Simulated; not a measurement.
TiSi2N4, ZrSi2N4, HfSi2N4: one prototype (MoSi2N4-type monolayer), with Ti, Zr, Hf on the same site. Each was relaxed with r2SCAN, and the gaps are read on those cells (d direct, i indirect). Computed values alone, no measurements; non-magnetic cells, some hypothetical.

Task: Order them by the HSE06 gap, smallest first (an overlap counts as negative).
A. TiSi2N4
B. HfSi2N4
C. ZrSi2N4

Result: A (1.62 eV), C (1.99 eV), B (2.16 eV).

Task: And by the lattice length a, shortest first.
A. ZrSi2N4
B. TiSi2N4
C. HfSi2N4

Result: B (2.933 Å), C (3.028 Å), A (3.041 Å).

No spin-orbit coupling is included; it can move band edges with weight on the heavy atoms by tenths of an eV.

The meshes of the hybrids are coarse, so their gaps aren't converged to the digits shown.

For some runs the program warns that the potential is rough where the density is thin, which bears on empty states near the vacuum.

Cost: 15 timed runs behind this (inputs of 7 atoms) took 5.6 s to 4.1 min of wall time each (median 28 s), on 4 threads of various Arm Neoverse and Intel Xeon processors. The hosts were shared, so the times are rough. The program was a development build.
